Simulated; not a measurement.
**Calculated gradients and hyperfine constants around a point defect for CO2 with fluorine replacing O**

Defect: fluorine replacing O, neutral cell, 24 atoms; a supercell of CO2 (space group Pna2_1) built from a computed structure from the Materials Project (it need not be an observed phase), with the ions relaxed around the defect (PBE).

```cif
data_structure
_symmetry_space_group_name_H-M 'P 1'
_symmetry_Int_Tables_number 1
_cell_length_a 6.7351
_cell_length_b 12.3311
_cell_length_c 11.6220
_cell_angle_alpha 32.489
_cell_angle_beta 79.556
_cell_angle_gamma 67.954
_cell_volume 462.46
loop_
_atom_site_label
_atom_site_type_symbol
_atom_site_fract_x
_atom_site_fract_y
_atom_site_fract_z
_atom_site_occupancy
C1 C 0.73667 0.34058 0.27541 1
C2 C 0.27072 0.83755 0.78113 1
C3 C 0.57100 0.03597 0.33628 1
C4 C 0.05978 0.53195 0.83989 1
C5 C 0.16764 0.44263 0.43271 1
C6 C 0.66116 0.94602 0.93015 1
C7 C 0.19914 0.90190 0.22842 1
C8 C 0.69394 0.40027 0.72850 1
O9 O 0.85339 0.16479 0.38301 1
O10 O 0.31697 0.70566 0.82043 1
O11 O 0.41628 0.12301 0.33445 1
O12 O 0.90580 0.60758 0.84972 1
O13 O 0.14643 0.37104 0.58793 1
O14 O 0.65336 0.87018 0.08881 1
O15 O 0.13214 0.88991 0.15445 1
O16 O 0.62380 0.39648 0.64726 1
F17 F 0.77089 0.44015 0.27640 1
O18 O 0.22578 0.96830 0.74324 1
O19 O 0.72563 0.94893 0.33796 1
O20 O 0.21324 0.45603 0.83009 1
O21 O 0.18886 0.51431 0.27743 1
O22 O 0.66931 0.02092 0.77216 1
O23 O 0.26617 0.91383 0.30237 1
O24 O 0.76388 0.40399 0.80981 1
```

Atoms are numbered from 1 in the order listed; like atoms form one site, named after its first atom.

The defect sits at fractional position (0.7709, 0.4402, 0.2764).

All values are calculated (DFT, r2SCAN, plane waves and PAW, scalar-relativistic, collinear spin, 500 eV cutoff, Γ-centred 3×3×3 k-points, Fermi–Dirac smearing 0.01 eV), not measured. Start moments as typed (μB): 1 on each F, none on the rest.

Conventions: |V_zz| ≥ |V_yy| ≥ |V_xx|, η = (V_xx − V_yy)/V_zz, C_Q = eQV_zz/h.

Moments used: Q(17O) = -25.58 mb. A dash for C_Q marks nuclei without such a moment.

A_iso = (2μ₀/3) g_e μB g_N μN ρ_s(0)/(2S h), the Fermi-contact part, from the all-electron spin density at the nucleus; none is given for heavy atoms that carry spin.

Question: What gradients do the nuclei at and around the defect feel?

Answer: The cell carries 1 unpaired electron (S = 1/2).

```csv
site,atoms alike,distance (Å),V_zz (10²¹ V/m²),η,C_Q (MHz),m (μB),A_iso (MHz)
F,1,0.00,25.0,0.29,–,0.12,953.8 (19F)
C1,1,1.34,-4.82,0.49,–,0.17,836.6 (13C)
O9,1,2.26,-8.64,0.20,5.34,0.10,-43.8 (17O)
O21,1,3.27,7.69,0.06,-4.76,0.00,-3.4 (17O)
C6,1,3.30,-3.52,0.02,–,0.00,0.3 (13C)
O22,1,3.37,7.62,0.03,-4.71,0.00,-1.8 (17O)
O14,1,3.39,7.69,0.03,-4.75,0.00,-0.1 (17O)
O18,1,3.47,7.70,0.03,-4.76,0.00,-1.2 (17O)
O12,1,3.49,7.74,0.05,-4.79,0.00,-4.1 (17O)
C5,1,3.52,-3.53,0.02,–,0.00,0.1 (13C)
O16,1,3.85,7.72,0.04,-4.77,0.00,-0.1 (17O)
C2,1,3.94,-3.52,0.01,–,0.00,-0.2 (13C)
C7,1,5.15,-3.53,0.02,–,0.00,0.0 (13C)
O24,1,5.81,7.66,0.03,-4.74,0.00,0.0 (17O)
```

The nearest sites are listed, then the nearest (where missing) and the farthest of each element: 14 of 24 sites, with |V_zz| up to 7.75 on the others.

In the pure host the sites of C and O aren't cubic and carry a gradient already, which isn't given here, so their values aren't the defect's effect alone.

The impurity has 1 C at 1.34 Å. It stands 0.7 Å off the host's site.

The defect repeats with the cell of 24 atoms, so it feels its images. O22, C2 and O24 lie about as near to a second image as to the first, so V_zz and η there (zeros too) aren't those beside a lone defect. The program didn't check the stability of this electronic state in full, so a lower one may lie near. The run lost most of its start moments on F; a state with other moments may lie lower. At these positions the forces reach 0.9 eV/Å with r2SCAN. Semilocal functionals spread defect spins too far and underestimate core polarisation.

The run behind this (24 atoms in its input) took 3 min on 4 threads of Arm Neoverse V2, with a peak memory of 3.3 GiB. Command: `dft run input.yaml --threads 4 --pin off --max-ram 8192MiB --backend cpu --events-out ev --progress --plain --runs-dir out`. The machine was shared, so the time is rough. The program was a development build.
